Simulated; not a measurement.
Input

```yaml
crystal:
  lattice:
    - [2.6464332257, 0.0, 0.0]
    - [-1.3232166129, 2.2918784028, 0.0]
    - [0.0, 0.0, 9.3004901987]
  atoms:
    - { symbol: W, position: [0.0, 0.0, 1.0] }
    - { symbol: W, position: [0.0, 0.0, 0.5] }
    - { symbol: W, position: [0.3333333333, 0.6666666667, 0.25] }
    - { symbol: W, position: [0.6666666667, 0.3333333333, 0.75] }
hamiltonian:
  xc: pbesol
  pseudopotentials:
    kind: paw
    paw:
      W: "pseudopotentials/W.paw"
basis:
  ecutwfc: 420
  fft_grid_basis: typed
kpoints:
  mp_grid: { grid: [15, 15, 4], shift: [0, 0, 0] }
magnetization:
  spin_polarized: false
scf:
  occupations: { method: fermi_dirac, width: 0.1 }
  lower_state_search: "off"
output:
  stress: true
  write_density: true
  write_potential: true
  elf: true
  volumetric_format: npy
```

Terminal output

```
Warning: the record states the generating functional pbe (its physics header spells it `PBE`), which answers neither for hamiltonian.xc's functional nor for the pbesol family's — results may be inconsistent (PPs are generated against a specific XC)
Engine: dft, x86_64-unknown-linux-gnu
Pseudopotentials: kind: paw
Pseudopotential: W, paw, valence charge 14, recommended cutoff 420 eV (normal) 
Functional definition: PBEsol
  exchange = pbesol_x
  correlation = pbesol_c
Crystal: 4 atoms, lattice volume = 56.410 Å³
Basis set: ecut = 420 eV, 1141 PW (Γ)
Bands: 34, of which v1, the nominal top of the filled ones, is band 28 counted from 1 (27 counted from 0)
Symmetry: 24 space group operations
Space group: P63/mmc (ITA 194), of the structure as read, at distance tolerance 3.8e-5 Å
k-points: 81 of 900
Non-local potential: W, projectors of the file, l = 0: 3, l = 1: 2, l = 2: 2, l = 3: 1
PAW form: soft (Blöchl's): semilocal exchange-correlation on the pseudo side does not see the compensation charge
PAW frozen core: W, regenerated for the run's functional, and the local potential with it (the file was generated under x = pbe(κ = 0.804, μ = 0.2195149727645171), c = pbe(β = 0.06672455060314922))
PAW one-centre angular grid: W, 590 points (default); XC on 64 Gauss nodes
Initial density: superposition of atomic densities (neutral atoms: chi_scale 0, normalization atom), corrected by the library's trained network
Initial wavefunctions: pseudopotential atomic-orbital guess
Functional: x = pbesol(κ = 0.804, μ = 0.12345679012345678), c = pbesol(β = 0.046)
SCF iter   1: F=—  HF=-41023.304226 eV  |F-HF|=—  |Δ(HF+E_count)|=         —  Δρ=8.01e-3  dr2=4.61e-2  ethr=1.77e-3  ⟨swp⟩=5.0  Hψ=10975  notcnv=0
SCF iter   2: F=—  HF=-41023.298684 eV  |F-HF|=—  |Δ(HF+E_count)|=   5.54e-3  Δρ=5.23e-3  dr2=2.41e-2  ethr=8.24e-5  ⟨swp⟩=1.0  Hψ=3402  notcnv=0
SCF iter   3: F=—  HF=-41023.293887 eV  |F-HF|=—  |Δ(HF+E_count)|=   4.80e-3  Δρ=4.95e-4  dr2=1.87e-4  ethr=4.30e-5  ⟨swp⟩=2.1  Hψ=3626  notcnv=0
SCF iter   4: F=—  HF=-41023.293866 eV  |F-HF|=—  |Δ(HF+E_count)|=   2.07e-5  Δρ=1.61e-4  dr2=1.78e-5  ethr=3.34e-7  ⟨swp⟩=2.3  Hψ=4085  notcnv=0
SCF iter   5: F=—  HF=-41023.293866 eV  |F-HF|=—  |Δ(HF+E_count)|=   2.35e-7  Δρ=4.21e-5  dr2=5.50e-7  ethr=3.17e-8  ⟨swp⟩=1.6  Hψ=3143  notcnv=0
SCF iter   6: F=-41023.293866 eV  HF=-41023.293866 eV  |F-HF|=1.40e-9  |Δ(HF+E_count)|=   3.74e-8  Δρ=6.85e-6  dr2=8.97e-9  ethr=1.79e-10  ⟨swp⟩=10.1  Hψ=18782  notcnv=0
SCF 1 converged in 6 iterations: F = -41023.293866 eV  dr2 = 8.97e-9
SCF converged after 6 iterations
Free energy (F): -41023.293866 eV
Harris-Foulkes:  -41023.293866 eV  (|F-HF|=1.40e-9)
Internal energy: -41023.175871 eV  (E = F + TS)
E sigma→0 (E₀):  -41023.234869 eV
Entropy (-TS):   -0.117995 eV (-29.499 meV/atom)
Fermi energy:    25.196495 eV
--- Per-component energies (eV) ---
  E_band       = -158.438459
  E_kinetic    = 1830.118022
  E_local      = -2096.655754  (includes V_loc(G=0)·N_el)
  E_nonlocal   = 18.427131
  E_hartree    = 783.902805
  E_xc         = -1069.845323
  E_vxc        = -966.266805  (∫ρ·V_xc dr)
  E_paw        = -33747.486535  (= ΣΔE_a)
  E_vpaw       = -511.868129  (= ΣTr[D̂ρ^β])
  E_aug_tail   = -0.000233  (compensation charges beyond the density's cutoff)
  E_ewald      = -6742.523153
  E_core_change = 0.887169  (= ΣΔE_core)
  E_smearing   = -0.117995  (= −TS)
  E_closure    = 0.000000  (closes the sum)
  Σ components = -41023.293866   (vs F -41023.293866, Δ=0.00e0)
--- Stress (GPa, compression-positive) ---
       52.386961      -0.000000       0.000000
       -0.000000      52.386961       0.000000
        0.000000       0.000000      43.032366
  P = ⅓ Tr σ = 49.2688 GPa (492.688 kbar)
--- Band table (eV; the first three rows and the last of 81) ---
  k-point 0: bands = ["-48.2648", "-48.2065", "-48.1643", "-48.1050", "-13.4517", "-12.7027", "-12.6688", "-11.8478", "-11.7030", "-11.7030", "-11.6394", "-11.6394", "-11.5989", "-11.5989", "-11.5340", "-11.5340", "15.3297", "17.5970", "17.6046", "18.5145", "22.7373", "22.7816", "23.2187", "24.3131", "24.3131", "24.5022", "24.5022", "24.8391", "24.8391", "25.0792", "25.0792", "25.5164", "27.7229", "27.7229"]
  k-point 1: bands = ["-48.2592", "-48.2216", "-48.1491", "-48.1107", "-13.3956", "-12.9868", "-12.3742", "-11.9145", "-11.6971", "-11.6971", "-11.6564", "-11.6564", "-11.5817", "-11.5817", "-11.5401", "-11.5401", "15.5165", "16.8046", "18.1796", "18.5076", "22.7214", "23.1302", "23.2451", "24.3581", "24.3581", "24.5156", "24.5156", "24.8149", "24.8149", "25.0091", "25.0091", "25.0987", "27.8539", "27.8539"]
  k-point 2: bands = ["-48.2436", "-48.2436", "-48.1267", "-48.1267", "-13.2340", "-13.2340", "-12.1017", "-12.1017", "-11.6803", "-11.6803", "-11.6803", "-11.6803", "-11.5574", "-11.5574", "-11.5574", "-11.5574", "16.0437", "16.0437", "18.4409", "18.4409", "22.9168", "22.9168", "24.1543", "24.1543", "24.4624", "24.4624", "24.4624", "24.4624", "24.8689", "24.8689", "24.8689", "24.8689", "28.1684", "28.1684"]
  k-point 80: bands = ["-47.9946", "-47.9946", "-47.9522", "-47.9522", "-13.0919", "-13.0919", "-13.0300", "-13.0300", "-12.8668", "-12.8668", "-12.8120", "-12.8120", "-12.2147", "-12.2147", "-12.1997", "-12.1997", "20.4090", "20.4090", "21.3865", "21.3865", "22.0200", "22.0200", "22.0818", "22.0818", "23.6416", "23.6416", "23.6480", "23.6480", "25.8188", "25.8188", "26.8982", "26.8982", "29.8883", "29.8883"]
```

Launched by

```sh
dft run input.yaml --threads 2 --pin off --max-ram 5120MiB --backend cpu --events-out ev --progress --plain --runs-dir out
```

On 2 threads of Intel(R) Xeon(R) 6975P-C (Granite Rapids) (shared host) this took about 2.5 s of wall time and 4.5 s of CPU time.
